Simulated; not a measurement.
Molecular dynamics on a 2×2×3 supercell (24 atoms) of BAs (CsCl type), relaxed with r2SCAN. Forces come from PBEsol in a PAW code: a Langevin thermostat at fixed volume, 100 K, steps of 3 fs. Classical nuclei, no spin polarisation; a few dozen steps show the first response, not equilibrium. The structure comes from a prototype and may be hypothetical.

```yaml
crystal:
  lattice:
    - [5.8503153463, 0.0, 0.0]
    - [0.0, 5.8503153463, 0.0]
    - [0.0, 0.0, 8.7754730195]
  atoms:
    - { symbol: B, position: [0.0, 0.0, 0.0] }
    - { symbol: As, position: [0.25, 0.25, 0.1666666667] }
    - { symbol: B, position: [0.0, 0.0, 0.3333333333] }
    - { symbol: As, position: [0.25, 0.25, 0.5] }
    - { symbol: B, position: [0.0, 0.0, 0.6666666667] }
    - { symbol: As, position: [0.25, 0.25, 0.8333333333] }
    - { symbol: B, position: [0.0, 0.5, 0.0] }
    - { symbol: As, position: [0.25, 0.75, 0.1666666667] }
    - { symbol: B, position: [0.0, 0.5, 0.3333333333] }
    - { symbol: As, position: [0.25, 0.75, 0.5] }
    - { symbol: B, position: [0.0, 0.5, 0.6666666667] }
    - { symbol: As, position: [0.25, 0.75, 0.8333333333] }
    - { symbol: B, position: [0.5, 0.0, 0.0] }
    - { symbol: As, position: [0.75, 0.25, 0.1666666667] }
    - { symbol: B, position: [0.5, 0.0, 0.3333333333] }
    - { symbol: As, position: [0.75, 0.25, 0.5] }
    - { symbol: B, position: [0.5, 0.0, 0.6666666667] }
    - { symbol: As, position: [0.75, 0.25, 0.8333333333] }
    - { symbol: B, position: [0.5, 0.5, 0.0] }
    - { symbol: As, position: [0.75, 0.75, 0.1666666667] }
    - { symbol: B, position: [0.5, 0.5, 0.3333333333] }
    - { symbol: As, position: [0.75, 0.75, 0.5] }
    - { symbol: B, position: [0.5, 0.5, 0.6666666667] }
    - { symbol: As, position: [0.75, 0.75, 0.8333333333] }
kpoints:
  mp_grid: { grid: [2, 2, 2] }
hamiltonian:
  xc: pbesol
scf:
  occupations: { method: fermi_dirac, width: 0.02 }
md:
  ensemble: nvt_langevin
  temperature: 100
  timestep: 3.0
  n_steps: 30
  initial_velocities: maxwell_boltzmann
  seed: 7332
```

Command: `dft run input.yaml --threads 4 --pin off --max-ram 3686MiB --backend cpu --events-out ev --progress --plain --runs-dir out`.

Task: What wall time did it need on 4 threads of Arm Neoverse V2 (shared host), and what peak of host memory did it reach?

Result: About 110 s, with a peak of 1.3 GiB.

```csv
step,t (fs),T (K),free energy F from step 0 (meV/atom),kinetic energy (meV/atom),largest force (eV/Å)
0,0,96,0.0,12.4,0.00
1,3,95,0.0,12.3,0.04
2,6,102,-0.1,13.1,0.09
3,9,117,-0.4,15.1,0.14
4,12,117,-1.0,15.1,0.19
5,15,123,-1.7,15.9,0.23
6,18,140,-2.9,18.1,0.32
7,21,144,-5.0,18.6,0.51
8,24,165,-8.2,21.4,0.71
9,27,175,-12.9,22.6,0.82
10,30,232,-19.2,30.0,0.93
11,33,289,-27.9,37.4,1.09
12,36,355,-38.7,45.9,1.20
13,39,443,-51.3,57.3,1.30
14,42,522,-65.4,67.5,1.36
15,45,617,-80.7,79.8,1.47
16,48,730,-97.7,94.3,1.70
17,51,806,-116.1,104.2,1.90
18,54,920,-135.8,118.9,2.21
19,57,1058,-159.3,136.8,2.46
20,60,1205,-186.2,155.8,2.28
21,63,1385,-213.6,179.0,2.28
22,66,1475,-233.1,190.6,2.44
23,69,1440,-239.7,186.1,5.29
24,72,1411,-251.1,182.3,5.83
25,75,1493,-276.5,192.9,3.02
26,78,1545,-292.1,199.7,3.60
27,81,1491,-296.9,192.7,6.28
28,84,1509,-312.6,195.1,6.86
29,87,1674,-344.4,216.4,4.73
30,90,1803,-373.5,233.1,2.92
```

The temperature starts at 96 K, is lowest at step 1 (95 K, 3 fs) and ends at 1803 K. The free energy ends below that of the starting lattice, which is therefore no minimum: the cell is distorting and heats up. By the last step the atoms have moved 0.84 Å in the root mean square, the drift of the whole cell taken out, 1.98 Å at most.

Positions (Å) and forces (eV/Å) at step 30:
```
B    0.069   0.046  -1.535     0.210  -1.036  -1.063
As   1.548   1.281   1.490    -0.201  -1.365  -1.644
B   -0.088   0.110   2.231     0.340   0.726  -0.112
As   1.527   1.456   4.350    -0.225   1.090   0.940
B   -0.120  -1.264   5.704    -0.736   0.711   0.596
As   1.429   1.500   7.345     0.322   0.169  -1.562
B   -0.375   3.037   0.566     0.659   0.317  -0.388
As   1.464   4.215   1.476     1.794  -0.516  -1.129
B   -0.012   4.349   2.831    -0.210   0.730   2.377
As   1.455   4.386   4.456     0.403   0.381  -1.672
B    0.492   2.980   5.670     0.274  -0.887   0.787
As   1.437   4.392   7.360    -1.128   1.824  -0.409
B    3.256   0.696   0.188    -0.962  -0.753  -0.223
As   4.405   1.658   1.491     0.836  -0.634   0.583
B    3.023  -0.254   3.460    -0.129   1.061  -0.482
As   4.465   1.197   4.354    -0.329   0.966   0.618
B    2.883   2.059   5.822     0.637  -0.033   1.404
As   4.402   1.354   7.403    -0.998   0.615  -0.342
B    2.022   2.988  -0.186     0.450  -0.687   1.088
As   4.481   4.601   1.309    -2.686   0.805  -0.809
B    2.935   1.702   2.805    -0.036  -0.823   2.537
As   4.264   4.209   4.318     0.490  -1.040  -1.122
B    3.015   3.303   7.129     0.075  -2.431  -1.199
As   4.465   4.469   7.365     1.148   0.808   1.228
```
